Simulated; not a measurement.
Theory: DFT PBE, scalar-relativistic, plane waves, PAW. Settings: cutoff 420 eV, Γ-centred meshes spaced at most about 0.3 Å⁻¹, and about 0.25 Å⁻¹ or finer for metals (2π included), Gaussian smearing. No spin polarisation.

These are static total energies at zero pressure.

Two relaxed structures of In₂GaAs₃:

A.

```xyz
6
Lattice="4.2728 0.0000 0.0000 -2.1364 3.7004 0.0000 0.0000 0.0000 10.4922" Properties=species:S:1:pos:R:3 pbc="T T T"
In    0.0000    2.4669    0.0559
In    2.1364    1.2335    6.9279
Ga    0.0000    0.0000    3.4910
As    0.0000    2.4669    7.8814
As    2.1364    1.2335    4.2479
As    0.0000    0.0000    1.0033
```

B.

```xyz
12
Lattice="4.2613 0.0000 0.0000 -2.1306 3.6904 0.0000 0.0000 0.0000 21.0933" Properties=species:S:1:pos:R:3 pbc="T T T"
In    0.0000    2.4602    6.9776
In    0.0000    2.4602    0.0640
In    2.1306    1.2301   10.6106
In    2.1306    1.2301   17.5242
Ga    0.0000    2.4602   14.0660
Ga    2.1306    1.2301    3.5194
As    0.0000    2.4602    2.7517
As    0.0000    2.4602    9.6496
As    0.0000    2.4602   16.5666
As    2.1306    1.2301    6.0200
As    2.1306    1.2301   13.2983
As    2.1306    1.2301   20.1963
```

Task: Which form is favoured at zero pressure, and by what margin per atom?

Result: A is lower, by 10 meV/atom. A has In and Ga ordered on zinc blende sites, space group P3m1 (No. 156), 27.6 Å³/atom and no gap on its mesh; B has In and Ga ordered on wurtzite sites, space group P6_3mc (No. 186), 27.6 Å³/atom and no gap. In A, In on its first site has 4 As at 2.64–2.67 Å; Ga has 4 As at 2.49–2.58 Å; As on its first site has 4 In at 2.64–2.67 Å; 3 more sites not described. In B, In on its first site has 4 As at 2.64–2.67 Å; around Ga lie 4 As at 2.50–2.58 Å; As on its first site is surrounded by 3 Ga at 2.58 Å and 1 In at 2.69 Å; 3 more sites not described. Both come from invented guesses. The lowest form computed isn't among them: it has In and Ga ordered on zinc blende sites, space group Imm2 (No. 44), 27.5 Å³/atom and lies 14 meV/atom below the best shown. Checks on A: phonons real on a 2×2×1 q mesh, imaginary between its points (to 7i cm⁻¹, which can come from the interpolation).

For metals, differences of a few meV/atom aren't resolved. The zero gap of P3m1, P6_3mc may come from the functional, which often closes small gaps. Cells relaxed within their symmetry can be saddle points. Some candidate types were left out of the draw beforehand, so a known form may be missing.
